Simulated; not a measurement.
## GeSi (zincblende): G0W0 against its settings

GeSi (zincblende), relaxed with r2SCAN; one-shot G0W0 without spin-orbit coupling. (Calculated; spin-unpolarised; the phase may be known or hypothetical.)

```yaml
crystal:
  lattice:
    - [0.00000, 2.77233, 2.77233]
    - [2.77233, 0.00000, 2.77233]
    - [2.77233, 2.77233, 0.00000]
  atoms:
    - { symbol: Ge, position: [0.00000, 0.00000, 0.00000] }
    - { symbol: Si, position: [0.25000, 0.25000, 0.25000] }
```

Gaps are read over the mesh points alone. G0W0 values are finite-basis, finite-mesh values.
```
 start       potentials      frequency model   mesh  empty bands  screening cutoff (eV)  Kohn-Sham gap (eV)  G0W0 gap (eV)        rough cost
   PBE              PAW  contour deformation  4×4×4           69                     80                0.60           0.92   16 core-seconds
   PBE              PAW  contour deformation  4×4×4          160                    140                0.60           1.02   50 core-seconds
   PBE              PAW  contour deformation  4×4×4          294                    210                0.60           1.06  2.9 core-minutes
 HSE06              PAW  contour deformation  4×4×4          160                    140                1.21           1.27  2.2 core-minutes
   LDA              PAW  contour deformation  4×4×4          160                    140                0.49           0.96   50 core-seconds
r2SCAN              PAW  contour deformation  4×4×4          160                    140                0.82           1.13   60 core-seconds
   PBE              PAW     Godby-Needs pole  4×4×4          160                    140                0.60           1.00   50 core-seconds
   PBE              PAW  contour deformation  6×6×6           69                     80                0.61           0.94   80 core-seconds
   PBE  norm-conserving  contour deformation  4×4×4          160                    140                0.60           1.02   90 core-seconds
```

Over the mesh points the PBE gap of 0.60 eV becomes a quasiparticle gap of 1.06 eV (Γ to X), a change of +0.46 eV. Renormalisation factors Z lie between 0.74 and 0.78.

Raising bands and cutoff together moves the gap by +0.10 eV (80 to 140 eV), then +0.04 eV (140 to 210 eV); the last step is still large, so the basis limit isn't reached. Starting from HSE06 (1.21 eV against PBE's 0.60 eV) gives 1.27 eV, +0.25 eV from G0W0@PBE at the same screening cutoff. Starting from LDA (0.49 eV against PBE's 0.60 eV) gives 0.96 eV, -0.06 eV from G0W0@PBE at the same screening cutoff. Starting from r2SCAN (0.82 eV against PBE's 0.60 eV) gives 1.13 eV, +0.11 eV from G0W0@PBE at the same screening cutoff. The Godby-Needs plasmon pole differs from contour deformation by -0.02 eV. A 6×6×6 mesh in place of 4×4×4 changes the opening over PBE by +0.01 eV (the gap on the mesh by +0.02 eV). Norm-conserving potentials (wave cutoff 1061 eV against 420 eV) shift the quasiparticle gap by 0.00 eV and the PBE gap by 0.00 eV. On these meshes the dielectric constant comes out too large, which adds an error that these runs don't bound. r2SCAN runs take a wave cutoff of 500 eV.
